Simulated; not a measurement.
Theory: DFT PBE, scalar-relativistic, plane waves, PAW. The screen uses 420 eV, coarse Γ-centred meshes (up to 0.6 Å⁻¹ on the start cell), Gaussian smearing of 0.15 eV, tolerances of 0.08 eV/Å and 0.8 GPa and 16 steps at most, with the symmetry of each start kept. No spin polarisation. Energies are free energies per atom, good to about 0.1 eV/atom between metallic cells, end volumes are rough, and groups of ends are read at 0.1 Å.

Four unrelaxed guesses for RbBH₄:

#1.

```cif
data_structure
_symmetry_space_group_name_H-M 'P-6m2'
_symmetry_Int_Tables_number 187
_cell_length_a 5.0128
_cell_length_b 5.0128
_cell_length_c 3.6666
_cell_angle_alpha 90.000
_cell_angle_beta 90.000
_cell_angle_gamma 120.000
_cell_volume 79.79
loop_
_atom_site_label
_atom_site_type_symbol
_atom_site_symmetry_multiplicity
_atom_site_Wyckoff_symbol
_atom_site_fract_x
_atom_site_fract_y
_atom_site_fract_z
_atom_site_occupancy
Rb1 Rb 1 a 0.00000 0.00000 0.00000 1
B1 B 1 c 0.33333 0.66667 0.00000 1
H1 H 1 e 0.66667 0.33333 0.00000 1
H2 H 3 k 0.00015 0.50007 0.50000 1
```

#2.

```cif
data_structure
_symmetry_space_group_name_H-M 'Cmmm'
_symmetry_Int_Tables_number 65
_cell_length_a 5.1547
_cell_length_b 6.0201
_cell_length_c 5.1694
_cell_angle_alpha 90.000
_cell_angle_beta 90.000
_cell_angle_gamma 90.000
_cell_volume 160.42
loop_
_atom_site_label
_atom_site_type_symbol
_atom_site_symmetry_multiplicity
_atom_site_Wyckoff_symbol
_atom_site_fract_x
_atom_site_fract_y
_atom_site_fract_z
_atom_site_occupancy
Rb1 Rb 2 c 0.50000 0.00000 0.50000 1
B1 B 2 a 0.00000 0.00000 0.00000 1
H1 H 4 i 0.50000 0.90512 0.00000 1
H2 H 4 j 0.50000 0.40576 0.50000 1
```

#3.

```cif
data_structure
_symmetry_space_group_name_H-M 'P3m1'
_symmetry_Int_Tables_number 156
_cell_length_a 3.9481
_cell_length_b 3.9481
_cell_length_c 6.9466
_cell_angle_alpha 90.000
_cell_angle_beta 90.000
_cell_angle_gamma 120.000
_cell_volume 93.77
loop_
_atom_site_label
_atom_site_type_symbol
_atom_site_symmetry_multiplicity
_atom_site_Wyckoff_symbol
_atom_site_fract_x
_atom_site_fract_y
_atom_site_fract_z
_atom_site_occupancy
Rb1 Rb 1 a 0.00000 0.00000 0.52625 1
B1 B 1 a 0.00000 0.00000 0.00678 1
H1 H 3 d 0.90415 0.09585 0.92716 1
H2 H 1 c 0.66667 0.33333 0.58164 1
```

#4.

```cif
data_structure
_symmetry_space_group_name_H-M 'R-3m:H'
_symmetry_Int_Tables_number 166
_cell_length_a 3.6006
_cell_length_b 3.6006
_cell_length_c 17.6274
_cell_angle_alpha 90.000
_cell_angle_beta 90.000
_cell_angle_gamma 120.000
_cell_volume 197.91
loop_
_atom_site_label
_atom_site_type_symbol
_atom_site_symmetry_multiplicity
_atom_site_Wyckoff_symbol
_atom_site_fract_x
_atom_site_fract_y
_atom_site_fract_z
_atom_site_occupancy
Rb1 Rb 3 b 0.66667 0.33333 0.83333 1
B1 B 3 a 0.00000 0.00000 0.00000 1
H1 H 6 c 0.66667 0.33333 0.95474 1
H2 H 6 c 0.33333 0.66667 0.79500 1
```

Task: Which guess ends lowest, and in what structure?

Result: #3: its symmetry rises from P3m1 to P-6m2. Rb has 3 H at 2.68 Å; B is surrounded by 3 H at 1.20 Å; around H on a site of symmetry mm2 lies 1 B at 1.20 Å; H on a site of symmetry -6m2 is surrounded by 3 Rb at 2.68 Å.

| guess | start group | E start (eV/atom) | end group | E end (eV/atom) | V start (Å³/atom) | V end (Å³/atom) |
| --- | --- | --- | --- | --- | --- | --- |
| #1 | P-6m2 | 1.32 | P-6m2 | 0.79 | 13.3 | 10.8 |
| #2 | Cmmm | 0.98 | Cmmm | 0.70 | 13.4 | 15.5 |
| #3 | P3m1 | 2.06 | P-6m2 | 0.00 | 15.6 | 23.8 |
| #4 | R-3m | 1.50 | R-3m | 0.39 | 11.0 | 10.2 |

Energies count from the lowest end of the screen.

With hydrogen, zero-point motion can shift such differences by 10 meV/atom or more. Some candidate types were left out of the draw beforehand, so a known form may be missing.

Timing: 4 of the runs behind this (PBE cell relaxation; inputs of 6 atoms) took 6.1 to 13 s of wall time each, on one thread of Arm Neoverse V2. Launch command: `dft run input.yaml --threads 1 --pin off --max-ram 2560MiB --backend cpu --events-out ev --progress --plain --runs-dir out`. The hosts were shared, and the program was a development build.
